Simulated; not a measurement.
## LaRu2: what a change of scf.algorithm does

Level of theory: PBEsol, no spin polarisation, scalar-relativistic; plane waves to 420 eV (PAW set soft_2), k-mesh 3×3×3. These are the settings of the reference run.

Cell:

```
cell
1.0
     0.0000    7.5990    0.0000
     0.0000    0.0000   -7.5990
    -7.5990    0.0000    0.0000
La Ru
8 16
Direct
  0.7500 0.7500 0.7500
  0.2500 0.7500 0.2500
  0.7500 0.2500 0.2500
  0.2500 0.2500 0.7500
  0.5000 0.0000 0.0000
  0.0000 0.0000 0.5000
  0.5000 0.5000 0.5000
  0.0000 0.5000 0.0000
  0.1250 0.3750 0.3750
  0.6250 0.3750 0.8750
  0.1250 0.8750 0.8750
  0.6250 0.8750 0.3750
  0.3750 0.1250 0.3750
  0.8750 0.1250 0.8750
  0.3750 0.6250 0.8750
  0.8750 0.6250 0.3750
  0.1250 0.1250 0.1250
  0.6250 0.1250 0.6250
  0.1250 0.6250 0.6250
  0.6250 0.6250 0.1250
  0.3750 0.3750 0.1250
  0.8750 0.3750 0.6250
  0.3750 0.8750 0.6250
  0.8750 0.8750 0.1250
```

The reference run of this cell is solved again as a single point with these keys changed:

| key | reference run | changed run |
| --- | --- | --- |
| scf.algorithm | not typed | density_mixing |

Problem. Does this change matter?

Solution. 

| quantity | reference run | changed run |
| --- | --- | --- |
| energy, changed less reference (meV an atom) | 0 | 0.0 |
| pressure (GPa) | 0.2 | 0.2 |
| largest force (eV/Å) | 0.00 | 0.00 |
| gap on the mesh (eV) | 0.00 | 0.00 |

The results hardly move, so this setting matters little here, or the typed value is the one that the program takes anyway. It took 8 iterations from the trained starting density.

Caveats: a single point, atoms not relaxed again.

Run times: 3 timed runs behind this (inputs of 6 to 24 atoms) took 4.5 to 12 s of wall time each, on 8 threads of Arm Neoverse V1. For example: PBEsol single point (24 atoms), 4.5 s; PBEsol cell relaxation (6 atoms), 12 s. Launch command: `dft run input.yaml --threads 8 --pin off --max-ram 14336MiB --backend cpu --events-out ev --progress --plain --runs-dir out`. This isn't a like-for-like benchmark. The hosts were shared, and the program was a development build.
